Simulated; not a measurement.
input.yaml

```yaml
crystal:
  lattice:
    - [0.0, 2.6193409535, 2.6193409535]
    - [2.6193409535, 0.0, 2.6193409535]
    - [2.6193409535, 2.6193409535, 0.0]
  atoms:
    - { symbol: Fe, position: [0.125, 0.125, 0.125], spin: 2.497 }
    - { symbol: Fe, position: [0.875, 0.875, 0.875], spin: -0.851 }
hamiltonian:
  xc: r2scan
  pseudopotentials:
    kind: paw
    paw:
      Fe: "pseudopotentials/Fe.paw"
basis:
  ecutwfc: 500
  fft_grid_basis: typed
kpoints:
  mp_grid: { grid: [12, 12, 12], shift: [0, 0, 0] }
magnetization:
  spin_polarized: true
scf:
  occupations: { method: fermi_dirac, width: 0.05 }
  lower_state_search: "off"
output:
  stress: true
  write_density: true
  write_potential: true
  elf: true
  volumetric_format: npy
```

and its output:

```
Engine: dft, x86_64-unknown-linux-gnu
Pseudopotentials: kind: paw
Pseudopotential: Fe, paw, valence charge 16, recommended cutoff 500 eV (meta_gga) 
Functional definition: r2SCAN
  parameter k0 = 0.174
  parameter k1 = 0.065
  parameter a1 = 4.9479
  exchange = r2scan_x(k0 = k0, k1 = k1, a1 = a1)
  correlation = r2scan_c
Crystal: 2 atoms, lattice volume = 35.942 Å³
Basis set: ecut = 500 eV, 941 PW (Γ), exchange–correlation on 120×120×120 points (64 copies of the dense FFT grid, shifted against one another)
Bands: 22, of which v1, the nominal top of the filled ones, is band 16 counted from 1 (15 counted from 0)
Symmetry: 24 space group operations
Space group: F-43m (ITA 216), of the structure as read, at distance tolerance 3.3e-5 Å
Magnetic group: BNS 216.74 (UNI 1576), of the structure as read, at distance tolerance 3.3e-5 Å
k-points: 72 of 1728 (time reversal used)
Non-local potential: Fe, projectors of the file, l = 0: 3, l = 1: 2, l = 2: 3, l = 3: 1
PAW form: soft (Blöchl's): semilocal exchange-correlation on the pseudo side does not see the compensation charge
PAW frozen core: Fe, regenerated for the run's functional (the file was generated under x = pbe(κ = 0.804, μ = 0.2195149727645171), c = pbe(β = 0.06672455060314922))
PAW one-centre angular grid: Fe, 590 points (default); XC on 160 Gauss nodes
Initial density: superposition of atomic densities (chi_scale 0.1, normalization cell)
Starting moments: Σ|m| = 3.348 μB on 2 of 2 sites
Initial wavefunctions: pseudopotential atomic-orbital guess
Functional: x = r2scan, c = r2scan; τ floored in thin density (d = 2e-4 eV/Å³)
SCF iter   1: F=-8963.827462 eV  HF=-8967.420716 eV  |F-HF|=3.59e0  |Δ(HF+E_count)|=         —  Δρ=6.86e-2 (↑4.42e-2 ↓6.86e-2)  dr2=4.54e0  dr2_τ=3.83e-2  dr2_m=1.68e-1  M=1.843 μB ∫|m|=3.531 μB  β_m=1.00  ethr=3.10e-3  ⟨swp⟩=5.0  Hψ=12813  notcnv=0
spin=Collinear: Kerker preconditioning applied to the charge; magnetization (m = ρ↑ − ρ↓) channel mixes plain (no charge-response kernel on spin).
SCF iter   2: F=-8947.189568 eV  HF=-8968.044168 eV  |F-HF|=2.09e1  |Δ(HF+E_count)|=   6.23e-1  Δρ=1.64e-1 (↑1.22e-1 ↓1.64e-1)  dr2=2.24e1  dr2_τ=1.10e-1  dr2_m=1.60e0  M=0.220 μB ∫|m|=3.023 μB  β_m=0.30  ethr=3.10e-3  ⟨swp⟩=3.2  Hψ=7477  notcnv=0  defer=1  κ⁻¹=1.0e0(r=1)
SCF iter   3: F=-8967.506734 eV  HF=-8967.366136 eV  |F-HF|=1.41e-1  |Δ(HF+E_count)|=   6.78e-1  Δρ=2.04e-2 (↑1.65e-2 ↓2.04e-2)  dr2=3.23e-1  dr2_τ=1.83e-2  dr2_m=4.14e-2  M=1.244 μB ∫|m|=3.549 μB  β_m=1.00  ethr=3.10e-3  ⟨swp⟩=3.5  Hψ=6900  notcnv=0  κ⁻¹=8.2e-4(r=2)
SCF iter   4: F=-8967.553632 eV  HF=-8967.459581 eV  |F-HF|=9.41e-2  |Δ(HF+E_count)|=   9.34e-2  Δρ=1.43e-2 (↑8.95e-3 ↓1.43e-2)  dr2=1.57e-1  dr2_τ=9.27e-4  dr2_m=1.10e-2  M=1.243 μB ∫|m|=3.678 μB  β_m=1.00  ethr=1.01e-3  ⟨swp⟩=2.0  Hψ=5305  notcnv=0  κ⁻¹=2.1e-4(r=3)
...
SCF iter  40: F=-8967.780223 eV  HF=-8967.829743 eV  |F-HF|=4.95e-2  |Δ(HF+E_count)|=   1.49e-1  Δρ=7.86e-3 (↑6.87e-3 ↓7.86e-3)  dr2=5.34e-2  dr2_τ=2.00e-4  dr2_m=1.96e-3  M=-0.128 μB ∫|m|=4.956 μB  ethr=1.56e-7  ⟨swp⟩=3.4  Hψ=27008  notcnv=0
SCF iter  41: F=-8967.813586 eV  HF=-8967.830575 eV  |F-HF|=1.70e-2  |Δ(HF+E_count)|=   8.32e-4  Δρ=5.71e-3 (↑5.50e-3 ↓5.71e-3)  dr2=1.80e-2  dr2_τ=1.56e-4  dr2_m=5.68e-3  M=-0.317 μB ∫|m|=4.968 μB  ethr=1.56e-7  ⟨swp⟩=3.1  Hψ=18865  notcnv=0
SCF iter  42: F=-8967.749857 eV  HF=-8967.946056 eV  |F-HF|=1.96e-1  |Δ(HF+E_count)|=   1.15e-1  Δρ=1.68e-2 (↑1.68e-2 ↓7.74e-3)  dr2=2.09e-1  dr2_τ=8.36e-4  dr2_m=8.06e-3  M=-1.944 μB ∫|m|=4.365 μB  ethr=1.56e-7  ⟨swp⟩=3.5  Hψ=21930  notcnv=0
SCF iter  43: F=-8967.933400 eV  HF=-8967.933358 eV  |F-HF|=4.18e-5  |Δ(HF+E_count)|=   1.27e-2  Δρ=6.97e-4 (↑6.97e-4 ↓4.70e-4)  dr2=3.27e-5  dr2_τ=2.24e-6  dr2_m=1.02e-4  M=-1.918 μB ∫|m|=4.264 μB  ethr=1.56e-7  ⟨swp⟩=4.4  Hψ=19827  notcnv=0
SCF iter  44: F=-8967.933505 eV  HF=-8967.933508 eV  |F-HF|=2.96e-6  |Δ(HF+E_count)|=   1.49e-4  Δρ=1.23e-4 (↑3.95e-5 ↓1.23e-4)  dr2=2.75e-6  dr2_τ=2.71e-8  dr2_m=1.51e-6  M=-1.925 μB ∫|m|=4.257 μB  ethr=1.02e-7  ⟨swp⟩=3.0  Hψ=14163  notcnv=0
SCF iter  45: F=-8967.933509 eV  HF=-8967.933509 eV  |F-HF|=1.90e-8  |Δ(HF+E_count)|=   1.27e-6  Δρ=1.08e-5 (↑1.08e-5 ↓4.42e-6)  dr2=1.16e-8  dr2_τ=4.33e-10  dr2_m=1.62e-8  M=-1.926 μB ∫|m|=4.256 μB  ethr=3.13e-10  ⟨swp⟩=7.0  Hψ=21030  notcnv=0
SCF iter  46: F=-8967.933509 eV  HF=-8967.933509 eV  |F-HF|=1.90e-8  |Δ(HF+E_count)|=  3.64e-12  Δρ=1.08e-5 (↑1.08e-5 ↓4.42e-6)  dr2=1.16e-8  dr2_τ=4.33e-10  dr2_m=1.62e-8  M=-1.926 μB ∫|m|=4.256 μB  ethr=3.64e-11  ⟨swp⟩=5.1  Hψ=20318  notcnv=0
SCF 1 converged in 46 iterations: F = -8967.933509 eV  dr2 = 1.16e-8
SCF converged after 46 iterations
Magnetization: -1.9261 μB (15.0370 up, 16.9630 down)
Absolute magnetization: 4.3443 μB (∫|ρ↑−ρ↓|, with the PAW one-centre terms)
Spin contamination: 1.3759 ħ² per cell (⟨S²⟩ above its minimum at these occupations)
Per-site moments (μB) at R_I (Å): [(0.9332859112228642, 0.935721520347881), (-2.8461228331579114, 0.935721520347881)]
Free energy (F): -8967.933509 eV
Harris-Foulkes:  -8967.933509 eV  (|F-HF|=1.90e-8)
Internal energy: -8967.925066 eV  (E = F + TS)
E sigma→0 (E₀):  -8967.929288 eV
Entropy (-TS):   -0.008443 eV (-4.221 meV/atom)
Fermi energy:    10.575025 eV
--- Per-component energies (eV) ---
  E_band       = -728.113704
  E_kinetic    = 698.095137
  E_local      = -5762.435492  (includes V_loc(G=0)·N_el)
  E_nonlocal   = 450.474450
  E_hartree    = 2421.545962
  E_xc         = -222.059452
  E_vxc        = -330.201106  (∫ρ·V_xc dr)
  E_paw        = -2762.432938  (= ΣΔE_a)
  E_vpaw       = -651.408300  (= ΣTr[D̂ρ^β])
  E_aug_tail   = 0.000508  (compensation charges beyond the density's cutoff)
  E_vtau       = 24.262290  (kinetic-family band-sum trace: ∫τ·v_τ [+ j·A + Jᵃ·Aᵃ] dr)
  E_ewald      = -3790.534293
  E_core_change = -0.578950  (= ΣΔE_core)
  E_smearing   = -0.008443  (= −TS)
  E_closure    = 0.000000  (closes the sum)
  Σ components = -8967.933509   (vs F -8967.933509, Δ=0.00e0)
--- Stress (GPa, compression-positive) ---
       -3.584931       0.000000       0.000000
       -0.000000      -3.584931      -0.000000
        0.000000      -0.000000      -3.584931
  P = ⅓ Tr σ = -3.5849 GPa (-35.849 kbar)
--- Band table (eV; the first three rows and the last of 144) ---
  k-point 0 ↑: bands = ["-80.1572", "-78.1094", "-44.9174", "-44.9174", "-44.9174", "-42.8396", "-42.8396", "-42.8396", "3.8298", "7.7436", "7.7436", "8.4056", "8.4056", "8.4056", "10.5823", "10.5823", "10.5823", "12.2044", "12.2044", "22.6653", "22.6653", "22.6653"]
  k-point 1 ↑: bands = ["-80.1569", "-78.1096", "-44.9179", "-44.9179", "-44.9174", "-42.8401", "-42.8392", "-42.8392", "3.9563", "7.7326", "7.7326", "8.4108", "8.4360", "8.4360", "10.5069", "10.5931", "10.5931", "12.1981", "12.1981", "20.6232", "21.9304", "21.9304"]
  k-point 2 ↑: bands = ["-80.1562", "-78.1102", "-44.9192", "-44.9192", "-44.9175", "-42.8414", "-42.8380", "-42.8380", "4.3291", "7.7155", "7.7155", "8.4310", "8.4995", "8.4995", "10.2895", "10.6327", "10.6327", "12.1792", "12.1792", "18.3246", "21.0996", "21.0996"]
  k-point 71 ↓: bands = ["-82.4625", "-78.5816", "-47.1738", "-47.1729", "-47.1604", "-43.4050", "-43.3899", "-43.3885", "6.0362", "6.3291", "6.7468", "6.8253", "6.9817", "8.2185", "9.4804", "10.2164", "10.8338", "10.9283", "12.2625", "12.8327", "12.8468", "14.1142"]
```

Launched by

```sh
dft run input.yaml --threads 1 --pin off --max-ram 3584MiB --backend cpu --events-out ev --progress --plain --runs-dir out
```

On 1 thread of Intel(R) Xeon(R) Platinum 8259CL CPU @ 2.50GHz (Skylake/Cascade Lake) (shared host) this took about 300 s of wall time and 300 s of CPU time.
